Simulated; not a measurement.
Method: DFT PBE, scalar-relativistic, plane waves, PAW. All cells share a 420 eV cutoff and Γ-centred k meshes spaced at most about 0.3 Å⁻¹ (2π included). No spin polarisation.

Each guess is relaxed in cell and atoms at zero pressure, on a coarse mesh first where it starts far from rest and then on a converged one. The steps can't lower the symmetry of the start, but it can rise. Energies are static (0 K, no zero-point motion).

Two unrelaxed guesses for La3YO6:

A.

```cif
data_structure
_symmetry_space_group_name_H-M 'P3m1'
_symmetry_Int_Tables_number 156
_cell_length_a 3.9900
_cell_length_b 3.9900
_cell_length_c 12.4080
_cell_angle_alpha 90.000
_cell_angle_beta 90.000
_cell_angle_gamma 120.000
_cell_volume 171.07
loop_
_atom_site_label
_atom_site_type_symbol
_atom_site_symmetry_multiplicity
_atom_site_Wyckoff_symbol
_atom_site_fract_x
_atom_site_fract_y
_atom_site_fract_z
_atom_site_occupancy
La1 La 1 c 0.66667 0.33333 0.37688 1
La2 La 1 c 0.66667 0.33333 0.87688 1
La3 La 1 b 0.33333 0.66667 0.62312 1
Y1 Y 1 b 0.33333 0.66667 0.12312 1
O1 O 1 c 0.66667 0.33333 0.17705 1
O2 O 1 c 0.66667 0.33333 0.67705 1
O3 O 1 b 0.33333 0.66667 0.32295 1
O4 O 1 b 0.33333 0.66667 0.82295 1
O5 O 1 a 0.00000 0.00000 0.00000 1
O6 O 1 a 0.00000 0.00000 0.50000 1
```

B.

```cif
data_structure
_symmetry_space_group_name_H-M 'P3m1'
_symmetry_Int_Tables_number 156
_cell_length_a 3.9900
_cell_length_b 3.9900
_cell_length_c 12.4080
_cell_angle_alpha 90.000
_cell_angle_beta 90.000
_cell_angle_gamma 120.000
_cell_volume 171.07
loop_
_atom_site_label
_atom_site_type_symbol
_atom_site_symmetry_multiplicity
_atom_site_Wyckoff_symbol
_atom_site_fract_x
_atom_site_fract_y
_atom_site_fract_z
_atom_site_occupancy
La1 La 1 a 0.00000 0.00000 0.87688 1
La2 La 1 c 0.66667 0.33333 0.12312 1
La3 La 1 c 0.66667 0.33333 0.62312 1
Y1 Y 1 a 0.00000 0.00000 0.37688 1
O1 O 1 a 0.00000 0.00000 0.17705 1
O2 O 1 a 0.00000 0.00000 0.67705 1
O3 O 1 c 0.66667 0.33333 0.32295 1
O4 O 1 c 0.66667 0.33333 0.82295 1
O5 O 1 b 0.33333 0.66667 0.00000 1
O6 O 1 b 0.33333 0.66667 0.50000 1
```

Question: Where do they end, and which end is lower?

Answer: Both fall into one structure. A: P3m1 at 17.1 Å³/atom → P3m1 at 15.9 Å³/atom; B: P3m1 at 17.1 Å³/atom → P3m1 at 15.9 Å³/atom. Conventional cell: a = 3.880 Å, c = 12.227 Å. Around La on its first site lie 4 O at 2.33–2.44 Å and 3 O at 2.78 Å; La on its second site has 3 O at 2.36 Å, 1 O at 2.51 Å, 3 O at 2.68 Å and 3 Y at 3.73 Å; around Y lie 4 O at 2.23–2.29 Å, 3 O at 2.69 Å, 1 O at 3.68 Å and 6 La at 3.69–3.73 Å; around O on its first site lie 1 Y at 2.23 Å, 3 La at 2.36 Å, 3 O at 2.85 Å and 3 O at 3.15 Å; 6 more sites not described.

```
La Y O
1.0
     3.88002    0.00000    0.00000
    -1.94001    3.36019    0.00000
     0.00000    0.00000   12.22727
La Y O
3 1 6
Cartesian
  0.0000 0.0000 10.6691
  1.9400 1.1201 1.5618
  1.9400 1.1201 7.4779
  0.0000 0.0000 4.5411
  0.0000 0.0000 2.3083
  0.0000 0.0000 8.2252
  1.9400 1.1201 4.0699
  1.9400 1.1201 10.0405
  0.0000 2.2401 0.0931
  0.0000 2.2401 6.0358
```

Ends held by symmetry can be saddle points.
